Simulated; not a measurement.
A relaxation of cell and atoms of BiB2As, ordered on the zincblende lattice with 4 atoms a cell with the program, at the level PBE. The starting cell was estimated from covalent radii.

```yaml
crystal:
  lattice:
    - [1.7700012881, 1.0219107202, 5.7808]
    - [-1.7700012881, 1.0219107202, 5.7808]
    - [0.0, -2.0438214403, 5.7808]
  atoms:
    - { symbol: As, position: [0.0, 0.0, 0.0] }
    - { symbol: Bi, position: [0.5, 0.5, 0.5] }
    - { symbol: B, position: [0.625, 0.625, 0.625] }
    - { symbol: B, position: [0.125, 0.125, 0.125] }
kpoints:
  mp_grid: { grid: [8, 8, 8] }
hamiltonian:
  xc: pbe
scf:
  occupations: { method: fermi_dirac, width: 0.02 }
relax:
  f_tol: 0.005
  cell: {}
```

Some lines of the output have been replaced by numbered gaps.
```
Functional definition: PBE
Crystal: 4 atoms, lattice volume = 62.737 Å³
Basis set: ecut = 420 eV, 1219 PW (Γ), FFT grids on a1−a3, a2−a3, a3
Bands: 22, of which v1, the nominal top of the filled ones, is band 18 counted from 1 (17 counted from 0)
[1]
preconditioner: auto → none  [insulator: Δε(μ)=0.722 eV  σ=0.020 eV  ℏωp=23.9 eV]
relax step 1: F+E_penalty+E_count = -17561.82170102 eV  max|allowed force component| = 2.672e0 eV/Å  Δτ_max = 0.0000 Å  P = +14.300 GPa  Ω = 62.737 Å³
--- Relaxed structure (8 steps of the walk, 8 accepted, 2 SCFs on fresh bases) ---
[2]
```

**Question.** Fill in the blanks. They hold the relaxed structure, the symmetry found.

**Answer.**
```
[1]
Symmetry: 6 space group operations
Space group: R3m (ITA 160)
[2]
  F+E_penalty+E_count = -17562.45226928 eV   max|allowed force component| = 1.159e-3 eV/Å
  cell:  # Å, volume = 69.3578 Å³
    - [1.827527, 1.055123, 5.994834]
    - [-1.827527, 1.055123, 5.994834]
    - [0.000000, -2.110246, 5.994834]
  atoms:
    - { symbol: As, position: [0.001828, 0.001828, 0.001828] }
    - { symbol: Bi, position: [0.499283, 0.499283, 0.499283] }
    - { symbol: B, position: [0.632716, 0.632716, 0.632716] }
    - { symbol: B, position: [0.116172, 0.116172, 0.116172] }
```
The trailing digits, and the zero of the energies, depend on the potentials and thresholds.

Run as `dft run input.yaml --threads 2 --pin off --max-ram 2211MiB --backend cpu --events-out ev --progress --plain --runs-dir out`. Wall time 33 s on 2 threads of Intel(R) Xeon(R) Platinum 8375C CPU @ 2.90GHz (Ice Lake), with other jobs on the host; peak host memory 0.52 GiB.

Values at 0 K without nuclear motion; spin polarisation is off, and the phase may be a hypothetical one.

Spin-orbit coupling is left out, which matters wherever the heavy atoms make up the band edges.
